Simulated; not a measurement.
# NaTaO2: computed properties

Computed with DFT PBE, scalar-relativistic, plane waves, PAW.

Plane waves to 420 eV, a k mesh through Γ of 16×16×16 on the computed 4-atom cell and Gaussian smearing (0.10 eV); no spin polarisation.

The structure is relaxed at this level of theory with its symmetry kept, and needn't be the ground state of this composition.

```cif
data_structure
_symmetry_space_group_name_H-M 'I4/mmm'
_symmetry_Int_Tables_number 139
_cell_length_a 4.1283
_cell_length_b 4.1283
_cell_length_c 7.6999
_cell_angle_alpha 90.000
_cell_angle_beta 90.000
_cell_angle_gamma 90.000
_cell_volume 131.23
loop_
_atom_site_label
_atom_site_type_symbol
_atom_site_symmetry_multiplicity
_atom_site_Wyckoff_symbol
_atom_site_fract_x
_atom_site_fract_y
_atom_site_fract_z
_atom_site_occupancy
Na1 Na 2 a 0.00000 0.00000 0.00000 1
Ta1 Ta 2 b 0.50000 0.50000 0.00000 1
O1 O 4 c 0.00000 0.50000 0.00000 1
```

Formation energy from the elements' standard states (uncorrected)?

-1.434 eV/atom.

Kohn–Sham band gap?

none (metal).

Density of states at the Fermi level?

2.0 states/eV per cell.

Orbital (Löwdin) character within 0.5 eV of the Fermi level?

Ta 5d 81 %, Ta 6s 13 %.

Bader charge by site (e)?

Na (1 in the cell) 0.82, Ta (1 in the cell) 1.79, O (2 in the cell) -1.31.

Spin-orbit coupling is left out, which matters for the bands of heavy elements.

Another cell of NaTaO2 relaxed alike, in R-3m, lies 0.53 eV/atom lower, so this cell isn't the stable form at this level.

The cell was found from a structure generator's guess, not taken from experiment. Löwdin shares on free-atom orbitals overweight diffuse shells.

Wall times with 4 atoms in the input, where recorded: PBE single point, 2.6 min; PBE cell relaxation (2 runs), 3.4 to 3.5 min each. They ran on one thread of AMD EPYC 7R43 (Zen 3). Launch command: `dft run input.yaml --threads 1 --pin off --max-ram 2560MiB --backend cpu --events-out ev --progress --plain --runs-dir out`. Each time covers all that its run computed. The hosts were shared with other jobs. The program was a development build.
